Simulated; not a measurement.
This Zn3Cd2Te5 structure is the end of a relaxation. The cell was found from a structure generator's guess, not taken from experiment.

The calculation used DFT PBE, scalar-relativistic, plane waves, PAW. Cutoff 420 eV, Γ-centred mesh, Gaussian smearing, no spin polarisation.

```xyz
10
Lattice="2.0848 1.2037 17.1724 -2.0848 1.2037 17.1724 0.0000 -2.4073 17.1724" Properties=species:S:1:pos:R:3 pbc="T T T"
Zn    0.0000    0.0000    0.0000
Zn    0.0000    0.0000   10.2352
Zn    0.0000    0.0000   41.2821
Cd    0.0000    0.0000   20.6472
Cd    0.0000    0.0000   30.8701
Te    0.0000    0.0000   35.9567
Te    0.0000    0.0000   15.5606
Te    0.0000    0.0000   46.1835
Te    0.0000    0.0000   25.7586
Te    0.0000    0.0000    5.3338
```

The zero of energy is the elements' standard structures at the same level; no fitted shifts are applied.

(1) What space group does it have?

(2) What is its formation energy per atom?

(3) Is it a metal?

Results:

(1) R-3m (No. 166), with Zn and Cd ordered on rock salt sites. Conventional cell: a = 4.170 Å, c = 51.517 Å. Zn on a site of symmetry -3m has 6 Te at 2.90 Å; Zn on a site of symmetry 3m has 6 Te at 2.89–2.92 Å; Cd has 6 Te at 3.04 Å; Te on a site of symmetry 3m is surrounded by 3 Zn at 2.90 Å and 3 Cd at 3.04 Å; 2 more sites not described.

(2) −0.21 eV/atom. A negative formation energy is needed for stability but isn't enough: competing phases decide.

(3) Yes, bands cross the Fermi level on the 12×12×12 mesh.

The last run used a 12×12×12 mesh for its 10-atom cell and Gaussian smearing of 0.10 eV. These runs have no spin–orbit coupling, which can matter for Te. The reference form of Te is held partly by dispersion forces, which this level lacks. A structure relaxed within its symmetry needn't be a true minimum.

Wall time of the runs with 10 atoms in the input, where recorded: PBE single point, 26 s; PBE cell relaxation (2 runs), 2.2 to 15 min each. They ran on 4 threads of Intel Xeon at 2.5 GHz (Skylake/Cascade Lake). Launch command: `dft run input.yaml --threads 4 --pin off --max-ram 8192MiB --backend cpu --events-out ev --progress --plain --runs-dir out`. The times give a sense of scale, and aren't a controlled comparison. The hosts were shared with other jobs. The program was a development build.
